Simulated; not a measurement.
Computed with DFT PBE, scalar-relativistic, plane waves, PAW. Several structures of Ge4Bi2O from a search were relaxed, and the powder pattern of one of them was computed from 10° to 70° in 2θ (λ = 1.5406 Å).

Cu Kα1 powder pattern (kinematic, no thermal factors).
2θ (°) (relative intensity): 10.79 (2), 21.36 (55), 21.67 (5), 22.38 (2), 24.05 (10), 28.03 (83), 32.59 (100), 33.00 (57), 35.27 (4), 35.70 (42), 38.24 (3), 39.43 (2), 40.74 (54), 43.15 (2), 43.51 (7), 44.02 (2), 44.16 (27), 44.85 (2), 45.68 (33), 45.78 (1), 46.16 (9), 46.72 (2), 48.32 (2), 49.26 (8), 50.78 (2), 50.83 (1), 50.91 (3), 51.87 (13), 52.37 (24), 52.80 (5), 54.41 (9), 56.25 (6), 56.57 (10), 57.95 (4), 58.73 (18), 61.28 (1), 62.30 (8), 63.81 (8), 64.02 (6), 64.47 (15), 65.24 (7), 66.11 (4), 66.60 (1), 67.55 (9), 67.84 (2), 68.28 (6), 68.80 (12), 68.81 (7), 69.23 (1), 69.51 (4)

Question: Which structure gives it?
A.

Space group C2/m (No. 12). a = 5.121 Å, b = 7.394 Å, c = 8.350 Å, α = 90.00°, β = 101.01°, γ = 90.00°
```
atom  site  symmetry       x       y       z
  Ge    8j         1  0.4496  0.3079  0.7585
  Bi    2b       2/m  0.5000  0.0000  0.0000
  Bi    2d       2/m  0.5000  0.0000  0.5000
   O    2a       2/m  0.0000  0.0000  0.0000
```

B.

Space group P3m1 (No. 156). a = 4.260 Å, b = 4.260 Å, c = 12.694 Å, α = 90.00°, β = 90.00°, γ = 120.00°
| atom | site | symmetry | x | y | z |
| --- | --- | --- | --- | --- | --- |
| Ge | 1a | 3m. | 0.0000 | 0.0000 | 0.3811 |
| Ge | 1a | 3m. | 0.0000 | 0.0000 | 0.6628 |
| Ge | 1c | 3m. | 0.6667 | 0.3333 | 0.1290 |
| Ge | 1c | 3m. | 0.6667 | 0.3333 | 0.3252 |
| Bi | 1c | 3m. | 0.6667 | 0.3333 | 0.7633 |
| Bi | 1b | 3m. | 0.3333 | 0.6667 | 0.0259 |
| O | 1a | 3m. | 0.0000 | 0.0000 | 0.5227 |

C.

Space group I4/mmm (No. 139). a = 4.556 Å, b = 4.556 Å, c = 15.401 Å, α = 90.00°, β = 90.00°, γ = 90.00°
| atom | site | symmetry | x | y | z |
| --- | --- | --- | --- | --- | --- |
| Ge | 4c | mmm. | 0.0000 | 0.5000 | 0.0000 |
| Ge | 4e | 4mm | 0.0000 | 0.0000 | 0.1510 |
| Bi | 4e | 4mm | 0.0000 | 0.0000 | 0.3544 |
| O | 2a | 4/mmm | 0.0000 | 0.0000 | 0.0000 |

D.

Space group I-42m (No. 121). a = 6.109 Å, b = 6.109 Å, c = 9.426 Å, α = 90.00°, β = 90.00°, γ = 90.00°
| atom | site | symmetry | x | y | z |
| --- | --- | --- | --- | --- | --- |
| Ge | 8i | ..m | 0.2413 | 0.7587 | 0.4561 |
| Bi | 4d | -4.. | 0.0000 | 0.5000 | 0.2500 |
| O | 2b | -42m | 0.5000 | 0.5000 | 0.0000 |

Answer: A. Its strongest line, at 2θ = 32.59°, has d = λ/(2 sin θ) = 2.745 Å and is the (0 2 2) reflection of the conventional C2/m cell with a = 5.121 Å, b = 7.394 Å, c = 8.350 Å, β = 101.0°. The others have their strongest lines at 27.9° (P3m1); 35.0° (I-42m); 36.3° (I4/mmm). In energy it lies 265 meV/atom above the lowest of those shown.

These are computed cells and needn't be stable.

Timing: 4 of the runs behind this (PBE cell relaxation; inputs of 7 atoms) took 4.8 to 14 min of wall time each, on one thread of Arm Neoverse V2. Launch command: `dft run input.yaml --threads 1 --pin off --max-ram 2560MiB --backend cpu --events-out ev --progress --plain --runs-dir out`. The hosts were shared with other jobs. The program was a development build.
